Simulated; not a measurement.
# AlGa2As3: a closer look at a trial structure, part 2 of 3

Aim: for this structure of AlGa2As3, see whether it has a gap, which orbitals make up the states near it and how charge is shared, tighten the relaxation and test it by its phonons.

DFT PBE, scalar-relativistic, plane waves, PAW. The steps go on from the part before.

### 4 Relaxing to 0.001 eV/Å, on the response runs' mesh and smearing

input.yaml

```yaml
crystal:
  lattice:
    - [4.059098009, 0.0, 0.0]
    - [-2.0295490045, 3.5152819922, 0.0]
    - [0.0, 0.0, 9.9397769]
  atoms:
    - { symbol: Al, position: [0.3333333333, 0.6666666667, 0.667164] }
    - { symbol: Ga, position: [0.0, 0.0, 0.999773] }
    - { symbol: Ga, position: [0.6666666667, 0.3333333333, 0.33327] }
    - { symbol: As, position: [0.6666666667, 0.3333333333, 0.083355] }
    - { symbol: As, position: [0.3333333333, 0.6666666667, 0.417402] }
    - { symbol: As, position: [0.0, 0.0, 0.749035] }
basis:
  ecutwfc: 420
kpoints:
  mp_grid: { grid: [12, 12, 4] }
hamiltonian:
  xc: pbe
scf:
  occupations: { method: fixed }
output:
  forces: true
  stress: true
  eigenvalues: true
relax:
  adjacent_minimum: "off"
  f_tol: 0.001
  max_steps: 60
  cell: { stress_tol: 0.01 }
```

Started as:

```bash
$ dft run input.yaml --threads 4 --pin off --max-ram 8192MiB --backend cpu --events-out ev --progress --plain --runs-dir out
```

Log:

```text
Warning: RAYON_NUM_THREADS=4 ignored (pool sized by the plan → 4); use --threads N
Engine: dft, aarch64-unknown-linux-gnu
Pseudopotentials: kind: paw
Pseudopotential: Al, paw, valence charge 3, recommended cutoff 420 eV (normal), Al.paw
Pseudopotential: Ga, paw, valence charge 13, recommended cutoff 420 eV (normal), Ga.paw
Pseudopotential: As, paw, valence charge 15, recommended cutoff 420 eV (normal), As.paw
Functional definition: PBE
  parameter kappa = 0.804
  parameter beta = 0.06672455060314922
  exchange = pbe_x(kappa = kappa, mu = beta*pi^2/3)
  correlation = pbe_c(beta = beta)
Crystal: 6 atoms, lattice volume = 141.829 Å³
Basis set: ecut = 420 eV, 2793 PW (Γ), exchange–correlation on 60×60×144 points (8 copies of the dense FFT grid, shifted against one another)
Bands: 45, of which v1, the nominal top of the filled ones, is band 37 counted from 1 (36 counted from 0)
Symmetry: 6 space group operations
Space group: P3m1 (ITA 156), of the structure as read, at distance tolerance 5.2e-5 Å
k-points: 69 of 576 (time reversal used)
Non-local potential: Al, projectors of the file, l = 0: 2, l = 1: 2, l = 2: 1
Non-local potential: Ga, projectors of the file, l = 0: 2, l = 1: 2, l = 2: 3, l = 3: 1
Non-local potential: As, projectors of the file, l = 0: 2, l = 1: 2, l = 2: 3, l = 3: 1
PAW form: soft (Blöchl's): semilocal exchange-correlation on the pseudo side does not see the compensation charge
PAW one-centre angular grid: Al, 110 points (default); XC on 64 Gauss nodes
PAW one-centre angular grid: Ga, 590 points (default); XC on 64 Gauss nodes
PAW one-centre angular grid: As, 590 points (default); XC on 64 Gauss nodes
Initial density: superposition of atomic densities (neutral atoms: chi_scale 0, normalization atom), corrected by the library's trained network
Initial wavefunctions: pseudopotential atomic-orbital guess
Functional: x = pbe(κ = 0.804, μ = 0.2195149727645171), c = pbe(β = 0.06672455060314922)
SCF iter   1: F=—  HF=-22674.329809 eV  |F-HF|=—  |Δ(HF+E_count)|=         —  Δρ=1.85e-3  dr2=1.08e-2  ethr=1.77e-3  ⟨swp⟩=4.8  Hψ=9944  notcnv=0  defer=373
preconditioner: auto → Resta (q_TF=auto, 2.448 Å⁻¹)  ε∞=3.4  [insulator: Δε(μ)=0.522 eV  Ē_g=13.230 eV  n_scr=36 (ndim 8)  ℏωp=20.7 eV  f_vac=0.065  ε∞_Penn≈3.4]
SCF iter   2: F=—  HF=-22674.325721 eV  |F-HF|=—  |Δ(HF+E_count)|=   4.09e-3  Δρ=1.01e-3  dr2=2.38e-3  ethr=1.47e-5  ⟨swp⟩=2.0  Hψ=5315  notcnv=0  defer=414
SCF iter   3: F=—  HF=-22674.325532 eV  |F-HF|=—  |Δ(HF+E_count)|=   1.89e-4  Δρ=5.23e-4  dr2=4.92e-4  ethr=3.22e-6  ⟨swp⟩=2.0  Hψ=4576  notcnv=0  defer=414
SCF iter   4: F=—  HF=-22674.325387 eV  |F-HF|=—  |Δ(HF+E_count)|=   1.45e-4  Δρ=1.91e-4  dr2=8.57e-5  ethr=6.64e-7  ⟨swp⟩=2.0  Hψ=4568  notcnv=0  defer=401
SCF iter   5: F=—  HF=-22674.325482 eV  |F-HF|=—  |Δ(HF+E_count)|=   9.54e-5  Δρ=5.46e-5  dr2=8.60e-6  ethr=1.16e-7  ⟨swp⟩=3.0  Hψ=5473  notcnv=0  defer=205
SCF iter   6: F=—  HF=-22674.325491 eV  |F-HF|=—  |Δ(HF+E_count)|=   9.00e-6  Δρ=2.46e-5  dr2=1.09e-6  ethr=1.16e-8  ⟨swp⟩=2.0  Hψ=5473  notcnv=0  defer=228
SCF iter   7: F=-22674.325492 eV  HF=-22674.325492 eV  |F-HF|=2.30e-7  |Δ(HF+E_count)|=   2.22e-7  Δρ=8.42e-6  dr2=7.62e-8  ethr=1.35e-10  ⟨swp⟩=9.6  Hψ=18708  notcnv=0
SCF 1 converged in 7 iterations: F = -22674.325492 eV  dr2 = 7.62e-8
relax step   1: F+E_penalty+E_count = -22674.32549188 eV  Δ(F+E_penalty+E_count) = +0.000e0 eV  max|allowed force component| = 2.446e-3 eV/Å  Δτ_max = 0.0000 Å  P = +0.002 GPa  Ω = 141.829 Å³  (7 SCF iters, dr2 threshold 1.00e-7 eV, accepted)
Crystal: 6 atoms, lattice volume = 141.834 Å³
Initial density: handed on by an earlier stage of this run
Initial wavefunctions: those handed on with the density
iter 1 solved again at ethr=2.50e-10 eV; its pass at ethr=3.10e-3 eV (dr2=1.85e-7 eV) is discarded
SCF iter   1: F=—  HF=-22674.325456 eV  |F-HF|=—  |Δ(HF+E_count)|=         —  Δρ=1.50e-5  dr2=1.85e-7  ethr=2.50e-10  ⟨swp⟩=2.2  Hψ=9543  notcnv=0
preconditioner: auto → Resta (q_TF=auto, 2.448 Å⁻¹)  ε∞=3.4  [insulator: Δε(μ)=0.532 eV  Ē_g=13.213 eV  n_scr=36 (ndim 8)  ℏωp=20.7 eV  f_vac=0.056  ε∞_Penn≈3.4]
SCF iter   2: F=—  HF=-22674.325492 eV  |F-HF|=—  |Δ(HF+E_count)|=   3.60e-5  Δρ=8.17e-6  dr2=5.78e-8  ethr=2.50e-10  ⟨swp⟩=2.0  Hψ=5473  notcnv=0
SCF iter   3: F=—  HF=-22674.325492 eV  |F-HF|=—  |Δ(HF+E_count)|=   1.20e-7  Δρ=2.48e-6  dr2=1.28e-8  ethr=7.81e-11  ⟨swp⟩=3.0  Hψ=5473  notcnv=0
SCF iter   4: F=—  HF=-22674.325492 eV  |F-HF|=—  |Δ(HF+E_count)|=   2.54e-8  Δρ=8.82e-7  dr2=1.33e-9  ethr=1.73e-11  ⟨swp⟩=2.0  Hψ=5473  notcnv=0
SCF iter   5: F=-22674.325492 eV  HF=-22674.325492 eV  |F-HF|=1.89e-10  |Δ(HF+E_count)|=   2.76e-9  Δρ=3.30e-7  dr2=2.30e-10  ethr=1.00e-12  ⟨swp⟩=6.2  Hψ=13717  notcnv=0
SCF 2 converged in 5 iterations: F = -22674.325492 eV  dr2 = 2.30e-10
relax step   2: F+E_penalty+E_count = -22674.32549171 eV  Δ(F+E_penalty+E_count) = +1.701e-7 eV  max|allowed force component| = 4.003e-4 eV/Å  Δτ_max = 0.0002 Å  P = +0.001 GPa  Ω = 141.834 Å³  energy of the carried Pulay correction = -9.231e-7 eV  (5 SCF iters, dr2 threshold 3.74e-10 eV, accepted)
Initial wavefunctions: pseudopotential atomic-orbital guess (no wavefunctions were taken with the density)
iter 1 solved again at ethr=1.64e-7 eV; its pass at ethr=3.10e-3 eV (dr2=1.22e-4 eV) is discarded
SCF iter   1: F=—  HF=-22674.325455 eV  |F-HF|=—  |Δ(HF+E_count)|=         —  Δρ=1.70e-6  dr2=2.51e-9  ethr=1.64e-7  ⟨swp⟩=2.4  Hψ=16338  notcnv=0  defer=414
eigensolver tolerance schedule: the retry pair's looser diagonalisation over-reported the residual by 48425.89 of it (diagonalisation noise at an unbounded share of the residual, at the tolerance the schedule requests for it); recorded, not acted on — ethr = c·dr2/N_el stays at c = 1.0e-1
preconditioner: auto → Resta (q_TF=auto, 2.448 Å⁻¹)  ε∞=3.4  [insulator: Δε(μ)=0.532 eV  Ē_g=13.216 eV  n_scr=36 (ndim 8)  ℏωp=20.7 eV  f_vac=0.056  ε∞_Penn≈3.4]
SCF iter   2: F=—  HF=-22674.325493 eV  |F-HF|=—  |Δ(HF+E_count)|=   3.74e-5  Δρ=1.00e-6  dr2=1.07e-9  ethr=3.40e-12  ⟨swp⟩=3.1  Hψ=7049  notcnv=0  defer=344
SCF iter   3: F=—  HF=-22674.325493 eV  |F-HF|=—  |Δ(HF+E_count)|=  4.18e-10  Δρ=5.36e-7  dr2=3.09e-10  ethr=1.44e-12  ⟨swp⟩=2.0  Hψ=4068  notcnv=0  defer=344
SCF iter   4: F=—  HF=-22674.325493 eV  |F-HF|=—  |Δ(HF+E_count)|=  1.09e-11  Δρ=3.21e-7  dr2=1.04e-10  ethr=1.00e-12  ⟨swp⟩=1.0  Hψ=2920  notcnv=0  defer=344
SCF iter   5: F=—  HF=-22674.325493 eV  |F-HF|=—  |Δ(HF+E_count)|=  3.27e-11  Δρ=1.26e-7  dr2=1.93e-11  ethr=1.00e-12  ⟨swp⟩=1.0  Hψ=2920  notcnv=0  defer=344
SCF iter   6: F=-22674.325493 eV  HF=-22674.325493 eV  |F-HF|=3.64e-12  |Δ(HF+E_count)|=    0.00e0  Δρ=2.49e-8  dr2=6.05e-13  ethr=1.00e-12  ⟨swp⟩=10.7  Hψ=18732  notcnv=0
SCF 3 converged in 6 iterations: F = -22674.325493 eV  dr2 = 6.05e-13
relax step   3: F+E_penalty+E_count = -22674.32549257 eV  Δ(F+E_penalty+E_count) = -8.607e-7 eV  max|allowed force component| = 3.984e-4 eV/Å  Δτ_max = 0.0000 Å  P = +0.001 GPa  Ω = 141.834 Å³  stress off target by 3.92e-3 GPa  SCF on the basis re-selected at this cell (its energy is not comparable with the rows above)  (6 SCF iters)
basis re-selected at this cell: Δ(F+E_penalty+E_count) = -8.607e-7 eV, ΔP = +0.000 GPa vs the last step (what re-selecting the basis moved, of the pressure what is left beyond the Pulay correction that the steps carried, after the strain that the cell walked since its last selection, with what the two solves' SCF thresholds leave and, on support functions, any second-order correction that the steps lacked; it is no measure of the basis error at this ecutwfc). This SCF's stress stands 3.92e-3 GPa from its target on what of the cell is left free (relax.cell.stress_tol is 1.00e-2 GPa) and its largest allowed force component is 3.98e-4 eV/Å (relax.f_tol is 1.00e-3 eV/Å): within both
SCF converged after 6 iterations
Free energy (F): -22674.325493 eV
Harris-Foulkes:  -22674.325493 eV  (|F-HF|=3.64e-12)
Internal energy: -22674.325493 eV  (E = F + TS)
E sigma→0 (E₀):  -22674.325493 eV
Fermi energy:    7.041605 eV
--- Per-component energies (eV) ---
  E_band       = -935.166592
  E_kinetic    = 562.105172
  E_local      = -10789.469718  (includes V_loc(G=0)·N_el)
  E_nonlocal   = -1151.434041
  E_hartree    = 5478.546437
  E_xc         = -414.247016
  E_vxc        = -381.020538  (∫ρ·V_xc dr)
  E_paw        = -9952.041602  (= ΣΔE_a)
  E_vpaw       = -132.440158  (= ΣTr[D̂ρ^β])
  E_aug_tail   = -0.000219  (compensation charges beyond the density's cutoff)
  E_ewald      = -6407.784506
  E_smearing   = -0.000000  (= −TS)
  E_closure    = -0.000000  (closes the sum)
  Σ components = -22674.325493   (vs F -22674.325493, Δ=0.00e0)
--- Forces (eV/Å), atoms counted from 1 ---
  atom   1  Al     0.00000000     0.00000000     0.00032661
  atom   2  Ga     0.00000000     0.00000000     0.00033709
  atom   3  Ga     0.00000000     0.00000000     0.00025711
  atom   4  As     0.00000000    -0.00000000    -0.00039859
  atom   5  As     0.00000000    -0.00000000    -0.00017745
  atom   6  As     0.00000000    -0.00000000    -0.00034605
  max |Σ_I F_I| component: 1.28e-6 eV/Å
--- Stress (GPa, compression-positive) ---
       -0.001091      -0.000000       0.000000
       -0.000000      -0.001091      -0.000000
        0.000000      -0.000000       0.003923
  P = ⅓ Tr σ = 0.0006 GPa (0.006 kbar)
--- Band table (eV; the first three rows and the last of 69) ---
  k-point 0: bands = ["-27.9232", "-27.9232", "-27.9227", "-27.9150", "-27.9150", "-27.8526", "-27.8526", "-27.8299", "-27.8294", "-27.8294", "-27.7229", "-27.7114", "-27.7114", "-27.6937", "-27.6937", "-7.6000", "-7.5651", "-7.5458", "-7.5458", "-7.5339", "-7.5339", "-7.4856", "-7.4856", "-7.4767", "-7.4767", "-5.1424", "-4.1921", "-4.0335", "1.8879", "2.2887", "6.1295", "6.1295", "6.3077", "6.3077", "7.0152", "7.0416", "7.0416", "7.5737", "8.2631", "8.8901", "10.9158", "10.9163", "10.9163", "11.6356", "11.6356"]
  k-point 1: bands = ["-27.9232", "-27.9232", "-27.9227", "-27.9150", "-27.9150", "-27.8526", "-27.8526", "-27.8299", "-27.8293", "-27.8293", "-27.7229", "-27.7114", "-27.7114", "-27.6937", "-27.6937", "-7.5998", "-7.5654", "-7.5458", "-7.5458", "-7.5339", "-7.5339", "-7.4856", "-7.4856", "-7.4767", "-7.4767", "-5.0756", "-4.5078", "-3.7473", "1.2581", "3.2305", "5.9465", "6.0594", "6.0594", "6.4459", "6.4459", "6.9558", "6.9558", "8.1381", "8.3617", "9.0672", "11.0231", "11.0627", "11.0627", "11.5960", "11.5960"]
  k-point 2: bands = ["-27.9232", "-27.9232", "-27.9227", "-27.9150", "-27.9150", "-27.8526", "-27.8526", "-27.8299", "-27.8293", "-27.8293", "-27.7229", "-27.7114", "-27.7114", "-27.6937", "-27.6937", "-7.5996", "-7.5657", "-7.5458", "-7.5458", "-7.5339", "-7.5339", "-7.4856", "-7.4856", "-7.4767", "-7.4767", "-4.9444", "-4.7522", "-3.5952", "0.9578", "4.3338", "4.7692", "6.0188", "6.0188", "6.6078", "6.6078", "6.8174", "6.8174", "8.1512", "8.6010", "9.2352", "11.3393", "11.3393", "11.4461", "11.4461", "11.5294"]
  k-point 68: bands = ["-27.9230", "-27.9228", "-27.9220", "-27.9150", "-27.9150", "-27.8521", "-27.8519", "-27.8296", "-27.8295", "-27.8292", "-27.7222", "-27.7118", "-27.7116", "-27.6931", "-27.6930", "-7.6309", "-7.6002", "-7.5459", "-7.5265", "-7.5172", "-7.5160", "-7.4898", "-7.4881", "-7.4798", "-7.4783", "-3.2289", "-3.1128", "-3.0756", "0.8585", "0.8772", "1.7569", "3.6655", "3.7140", "3.7839", "4.8408", "4.8453", "4.8649", "10.3944", "10.5762", "11.0066", "11.3450", "11.3472", "11.5076", "13.0532", "13.2071"]
--- Relaxed structure (2 steps of the walk, 2 accepted, 1 SCFs on fresh bases) ---
  F+E_penalty+E_count = -22674.32549257 eV   max|allowed force component| = 3.984e-4 eV/Å   (the final SCF, on the basis selected at the relaxed cell)
  cell:  # Å, volume = 141.8342 Å³
    - [4.059138216918505, 1.487992854498279e-21, 1.0637440500519356e-20]
    - [-2.0295691084592526, 3.515316813323694, -5.318720250255524e-21]
    - [2.60485913689179e-20, 0.0, 9.93991306504816]
  atoms:
    - { symbol: Al, position: [0.3333333333333333, 0.6666666666666666, 0.6671670099067482] }
    - { symbol: Ga, position: [1.8893707710508414e-21, -4.291675963525035e-34, 0.9997799496008827] }
    - { symbol: Ga, position: [0.6666666666666666, 0.3333333333333333, 0.33328729936799134] }
    - { symbol: As, position: [0.6666666666666666, 0.3333333333333333, 0.08334833048240216] }
    - { symbol: As, position: [0.3333333333333333, 0.6666666666666666, 0.4173956312551287] }
    - { symbol: As, position: [-3.866122859655258e-21, 5.93529654530058e-34, 0.7490207793868473] }
```

Run time: 36 s. Hardware: 4 threads of Arm Neoverse V1, shared host; peak memory 0.68 GiB.

The steps of the relaxation:

```csv
step,E - E(step 1) (eV/cell),largest force component (eV/Å),pressure (GPa),volume (Å³)
1,0.0000,0.0024,0.00,141.83
2,0.0000,0.0004,0.00,141.83
3,0.0000,0.0004,0.00,141.83
```

Step 1 is the start. Step 3 repeats the geometry before it on a plane-wave basis chosen anew for that cell, so its energy need not be comparable with the rows above.

|  | before | after | change |
| --- | --- | --- | --- |
| a (Å) | 4.059 | 4.059 | 0.0 % |
| b (Å) | 4.059 | 4.059 | 0.0 % |
| c (Å) | 9.940 | 9.940 | 0.0 % |
| volume (Å³/atom) | 23.64 | 23.64 | 0.0 % |
| shortest distance (Å) | 2.481 | 2.481 | 0.0 % |
| space group (0.01 Å) | P3m1 | P3m1 | same |

The run keeps the 6 symmetry operations of the start, so it could not have lowered the symmetry.

### 5 A further run, with the input changed

input.yaml

```yaml
crystal:
  lattice:
    - [4.0591382169, 0.0, 0.0]
    - [-2.0295691085, 3.5153168133, 0.0]
    - [0.0, 0.0, 9.939913065]
  atoms:
    - { symbol: al, position: [0.3333333333, 0.6666666667, 0.6671670099] }
    - { symbol: Ga, position: [0.0, 0.0, 0.9997799496] }
    - { symbol: Ga, position: [0.6666666667, 0.3333333333, 0.3332872994] }
    - { symbol: As, position: [0.6666666667, 0.3333333333, 0.0833483305] }
    - { symbol: As, position: [0.3333333333, 0.6666666667, 0.4173956313] }
    - { symbol: As, position: [0.0, 0.0, 0.7490207794] }
basis:
  ecutwfc: 420
kpoints:
  mp_grid: { grid: [12, 12, 4] }
hamiltonian:
  xc: pbe
scf:
  occupations: { method: fixed }
  max_iter: 50
output:
  forces: true
  eigenvalues: true
  stress: true
```

Started as:

```bash
$ dft run input.yaml --threads 4 --pin off --max-ram 8192MiB --backend cpu --events-out ev --progress --plain --runs-dir out
```

Log:

```text
Error: YAML parse error: error: line 7 column 17: `al` is not an element symbol (H … Og, case-exact)
 --> <input>:7:17
  |
5 |     - [0.0, 0.0, 9.939913065]
6 |   atoms:
7 |     - { symbol: al, position: [0.3333333333, 0.6666666667, 0.6671670099] }
  |                 ^ `al` is not an element symbol (H … Og, case-exact)
8 |     - { symbol: Ga, position: [0.0, 0.0, 0.9997799496] }
9 |     - { symbol: Ga, position: [0.6666666667, 0.3333333333, 0.3332872994] }
  |
```

Wall time 0.02 s (4 threads of Arm Neoverse V1, shared host); peak memory 0.02 GiB.

### 6 Why it ended so

The run ended at the input check. It says: «line 7 column 17: `al` is not an element symbol (H … Og, case-exact)»

One of the atoms is labelled with something that isn't a chemical symbol in the accepted spelling.

What to do: write the element's symbol correctly.

[end of part 2 of 3]
